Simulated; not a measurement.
Level of theory: DFT PBE, scalar-relativistic, plane waves, PAW. All cells share a 420 eV cutoff and Γ-centred k meshes spaced about 0.3 Å⁻¹ or finer (0.25 for metals, 2π included). No spin polarisation.

These are static total energies at zero pressure.

Two forms of La4LuF3 were relaxed alike.

1.

```cif
data_structure
_symmetry_space_group_name_H-M 'I4/mmm'
_symmetry_Int_Tables_number 139
_cell_length_a 3.7513
_cell_length_b 3.7513
_cell_length_c 29.6403
_cell_angle_alpha 90.000
_cell_angle_beta 90.000
_cell_angle_gamma 90.000
_cell_volume 417.10
loop_
_atom_site_label
_atom_site_type_symbol
_atom_site_symmetry_multiplicity
_atom_site_Wyckoff_symbol
_atom_site_fract_x
_atom_site_fract_y
_atom_site_fract_z
_atom_site_occupancy
La1 La 4 e 0.00000 0.00000 0.19177 1
La2 La 4 e 0.50000 0.50000 0.09077 1
Lu1 Lu 2 a 0.00000 0.00000 0.00000 1
F1 F 4 d 0.00000 0.50000 0.25000 1
F2 F 2 b 0.50000 0.50000 0.00000 1
```

2.

```cif
data_structure
_symmetry_space_group_name_H-M 'P3m1'
_symmetry_Int_Tables_number 156
_cell_length_a 3.9893
_cell_length_b 3.9893
_cell_length_c 16.1961
_cell_angle_alpha 90.000
_cell_angle_beta 90.000
_cell_angle_gamma 120.000
_cell_volume 223.22
loop_
_atom_site_label
_atom_site_type_symbol
_atom_site_symmetry_multiplicity
_atom_site_Wyckoff_symbol
_atom_site_fract_x
_atom_site_fract_y
_atom_site_fract_z
_atom_site_occupancy
La1 La 1 a 0.00000 0.00000 0.00923 1
La2 La 1 a 0.00000 0.00000 0.43464 1
La3 La 1 b 0.33333 0.66667 0.62850 1
La4 La 1 b 0.33333 0.66667 0.20231 1
Lu1 Lu 1 a 0.00000 0.00000 0.79684 1
F1 F 1 a 0.00000 0.00000 0.27965 1
F2 F 1 b 0.33333 0.66667 0.04408 1
F3 F 1 b 0.33333 0.66667 0.36476 1
```

Question: Which would you expect to be lower, and how large is the difference?

Answer: Cell 2 is lower, by 16 meV/atom. Cell 1 has space group I4/mmm (No. 139), 26.1 Å³/atom and no gap on its mesh; cell 2 has space group P3m1 (No. 156), 27.9 Å³/atom and no gap. Counting F atoms around La and Lu (those within 1.25 times the shortest such distance or 1.15 times the sum of covalent radii; the shortest distance is added where it is long for a bond; a slash parts the counts of unlike sites), cell 1 has La 1/4, Lu 4 and cell 2 has La 1 from 4.3 Å/3/4/5, Lu 3 from 4.6 Å. The lower one is the more open, so pressure narrows the difference. Both come from trial cells of a structure search.

For metals, differences of a few meV/atom aren't resolved. Cells relaxed within their symmetry can be saddle points.

Cost: of two of the runs behind this (PBE cell relaxation; inputs of 8 atoms), the shorter took 7.9 min of wall time and the longer 13 min, on 1 to 4 threads of Intel Xeon at 2.5 GHz (Skylake/Cascade Lake). Launch command of the longer: `dft run input.yaml --threads 1 --pin off --max-ram 2560MiB --backend cpu --events-out ev --progress --plain --runs-dir out`. The hosts were shared, and the program was a development build.
